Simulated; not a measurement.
Relaxed sheet of LuTeCl:

```xyz
3
Lattice="4.0802 0.0000 0.0000 -2.0401 3.5336 0.0000 0.0000 0.0000 32.0000" Properties=species:S:1:pos:R:3 pbc="T T F"
Lu    0.0000    0.0000   15.9477
Te    0.0000    2.3557   17.6414
Cl    2.0401    1.1779   14.4108
```

Computed with an electronic-structure code, DFT PBE+D3(BJ), scalar-relativistic, plane waves, PAW. Cutoff 420 eV; k points 9×9×1 on the computed 3-atom cell (Γ-centred); Gaussian smearing, width 0.02 eV; no spin polarisation. The sheet is isolated along c (Coulomb cut-off).

Atoms relax at each strain; gaps are the least on the k mesh and, where one was run, the band path; stress is positive in compression. Unstrained, the thickness is 3.231 Å; its gap was read on the k mesh alone and doesn't compare with the rows, so it is left out.

Question: How does it respond to strain along x (y held)?

Answer: 
```csv
strain (%),ΔE (meV/cell),σxx (N/m),σyy (N/m),gap,thickness (Å)
-2,7.0,0.81,0.14,1.41 eV,3.266
+2,6.7,-0.72,-0.16,1.67 eV,3.196
+5,38.8,-1.62,-0.38,1.77 eV,3.145
```

Spin-orbit coupling is left out, which matters for the bands of heavy elements. The sheet is a generated trial structure of the 1T type, which may not exist.

The stresses at ±2 % give C11 = 38 N/m along the strain and C12 = 8 N/m across it. The energy's curvature, (ΔE₊ + ΔE₋)/(ε²·A) with A = 14.42 Å², gives 38 N/m for C11.

Wall times with 3 atoms in the input, where recorded: PBE+D3(BJ) cell relaxation, 34 s; PBE+D3(BJ) relaxation (3 runs), 75 s to 2.1 min each. They ran on 2 threads of Arm Neoverse V2. The times give a sense of scale, and aren't a controlled comparison. The hosts were shared, so the times are rough. The program was a development build.
